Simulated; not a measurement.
A N vacancy in wurtzite GaN, 95 atoms, charge +2

All numbers come from an electronic-structure code (PAW, plane waves, no spin–orbit coupling) at the single k point (¼, ¼, ¼) without its symmetry partners. The atoms were relaxed with PBEsol in a fixed cell; other functionals are single points on those atoms unless said otherwise. The valence top and gap of the host come from its small cell on a dense mesh, with the band extrema sought between the mesh points, lined up by the mean potential, PBEsol gap 1.87 eV, HSE06 gap 3.19 eV. The charge correction uses an assumed dielectric constant of 9.5.

Relaxed structure:

```cif
data_structure
_symmetry_space_group_name_H-M 'P 1'
_symmetry_Int_Tables_number 1
_cell_length_a 9.5482
_cell_length_b 11.0254
_cell_length_c 10.3712
_cell_angle_alpha 90.000
_cell_angle_beta 90.000
_cell_angle_gamma 90.000
_cell_volume 1091.81
loop_
_atom_site_label
_atom_site_type_symbol
_atom_site_fract_x
_atom_site_fract_y
_atom_site_fract_z
_atom_site_occupancy
Ga1 Ga 0.16609 0.08365 0.24907 1
Ga2 Ga 0.16602 0.08357 0.75047 1
Ga3 Ga 0.99973 0.33287 0.24968 1
Ga4 Ga 0.99972 0.33254 0.75076 1
Ga5 Ga 0.49971 0.08398 0.24966 1
Ga6 Ga 0.49971 0.08428 0.75075 1
Ga7 Ga 0.33156 0.33269 0.24893 1
Ga8 Ga 0.33084 0.33252 0.75135 1
Ga9 Ga 0.16519 0.58268 0.24878 1
Ga10 Ga 0.16474 0.58220 0.75134 1
Ga11 Ga 0.99973 0.83389 0.24950 1
Ga12 Ga 0.99971 0.83379 0.75071 1
Ga13 Ga 0.83335 0.08369 0.24908 1
Ga14 Ga 0.83337 0.08361 0.75049 1
Ga15 Ga 0.66785 0.33270 0.24894 1
Ga16 Ga 0.66858 0.33251 0.75139 1
Ga17 Ga 0.49970 0.58357 0.22735 1
Ga18 Ga 0.49974 0.58349 0.75067 1
Ga19 Ga 0.33307 0.83524 0.24890 1
Ga20 Ga 0.33324 0.83580 0.75127 1
Ga21 Ga 0.83424 0.58264 0.24874 1
Ga22 Ga 0.83470 0.58219 0.75146 1
Ga23 Ga 0.66643 0.83526 0.24891 1
Ga24 Ga 0.66622 0.83585 0.75131 1
Ga25 Ga 0.99985 0.16714 0.50035 1
Ga26 Ga 0.99978 0.16674 0.99994 1
Ga27 Ga 0.33244 0.16463 0.50064 1
Ga28 Ga 0.33293 0.16614 0.00012 1
Ga29 Ga 0.16538 0.41597 0.50145 1
Ga30 Ga 0.16590 0.41640 0.00025 1
Ga31 Ga 0.99968 0.66792 0.50082 1
Ga32 Ga 0.99981 0.66755 0.00027 1
Ga33 Ga 0.66707 0.16470 0.50062 1
Ga34 Ga 0.66661 0.16612 0.00015 1
Ga35 Ga 0.49979 0.40096 0.50630 1
Ga36 Ga 0.49977 0.41512 0.99730 1
Ga37 Ga 0.31845 0.67453 0.50593 1
Ga38 Ga 0.33155 0.66777 0.99718 1
Ga39 Ga 0.16475 0.91850 0.50055 1
Ga40 Ga 0.16585 0.91740 0.00002 1
Ga41 Ga 0.83421 0.41581 0.50152 1
Ga42 Ga 0.83366 0.41639 0.00028 1
Ga43 Ga 0.68130 0.67461 0.50601 1
Ga44 Ga 0.66796 0.66780 0.99728 1
Ga45 Ga 0.49974 0.91799 0.50136 1
Ga46 Ga 0.49977 0.91750 0.00016 1
Ga47 Ga 0.83487 0.91870 0.50057 1
Ga48 Ga 0.83375 0.91741 0.00004 1
N1 N 0.99977 0.16686 0.18816 1
N2 N 0.99976 0.16662 0.68811 1
N3 N 0.33315 0.16690 0.18842 1
N4 N 0.33303 0.16701 0.68814 1
N5 N 0.16636 0.41686 0.18854 1
N6 N 0.16621 0.41673 0.68864 1
N7 N 0.99976 0.66694 0.18871 1
N8 N 0.99977 0.66675 0.68811 1
N9 N 0.66637 0.16690 0.18844 1
N10 N 0.66646 0.16701 0.68815 1
N11 N 0.49976 0.41585 0.18909 1
N12 N 0.49977 0.41701 0.68921 1
N13 N 0.33204 0.66750 0.18900 1
N14 N 0.33331 0.66679 0.68903 1
N15 N 0.16642 0.91675 0.18837 1
N16 N 0.16647 0.91663 0.68804 1
N17 N 0.83317 0.41681 0.18857 1
N18 N 0.83336 0.41672 0.68869 1
N19 N 0.66751 0.66752 0.18912 1
N20 N 0.66631 0.66682 0.68914 1
N21 N 0.49979 0.91704 0.18849 1
N22 N 0.49975 0.91728 0.68858 1
N23 N 0.83316 0.91677 0.18840 1
N24 N 0.83305 0.91668 0.68807 1
N25 N 0.16624 0.08367 0.43759 1
N26 N 0.16632 0.08353 0.93827 1
N27 N 0.99977 0.33373 0.43814 1
N28 N 0.99969 0.33349 0.93847 1
N29 N 0.49967 0.08360 0.43820 1
N30 N 0.49968 0.08361 0.93847 1
N31 N 0.33243 0.33425 0.43771 1
N32 N 0.33269 0.33328 0.93870 1
N33 N 0.16686 0.58264 0.43769 1
N34 N 0.16599 0.58335 0.93868 1
N35 N 0.99966 0.83331 0.43816 1
N36 N 0.99969 0.83348 0.93842 1
N37 N 0.83318 0.08393 0.43760 1
N38 N 0.83304 0.08354 0.93829 1
N39 N 0.66698 0.33423 0.43770 1
N40 N 0.66667 0.33327 0.93876 1
N41 N 0.49970 0.58349 0.93917 1
N42 N 0.33408 0.83360 0.43766 1
N43 N 0.33297 0.83389 0.93865 1
N44 N 0.83248 0.58232 0.43761 1
N45 N 0.83338 0.58337 0.93883 1
N46 N 0.66537 0.83375 0.43767 1
N47 N 0.66643 0.83391 0.93869 1
```

Chemical potentials μ are those of reference phases of the elements at zero temperature by the same functional (the usual solids, diamond for C, grey Sn, and the molecules H2, N2, O2, F2, Cl2, Br2 and S8).

```
functional  E(defect) − E(host) − Σ nμ + q·E_VBM (eV)  monopole (eV)  alignment (eV)  formation energy at E_F = VBM (eV)  moment (μB)               wall time, shared host
    PBEsol                                       1.57           0.83           -0.31                                2.09          1.0  3.4 min on NVIDIA H100 (relaxation)
     HSE06                                       0.20           0.83           -0.27                                0.76          1.0               3.6 min on NVIDIA H100
```

HSE06 one-electron levels near the gap (the ten most localised at most), from the host's valence top, not corrected for the charge's images:

```
level (eV)  spin  filling  atoms sharing it  element of the atom with most weight
     -0.21    up     1.00              50.8                                spread
     -0.20  down     1.00              51.4                                spread
     -0.11    up     1.00              50.3                                spread
     -0.11  down     1.00              51.0                                spread
      0.35    up     1.00              15.2                                    Ga
      1.67  down     0.00              12.3                                    Ga
```

All elements are taken at their own reference at once; growth conditions shift these energies, within the limits that competing phases set.

One k point and a cell of this size can leave errors of several tenths of an eV in such numbers.
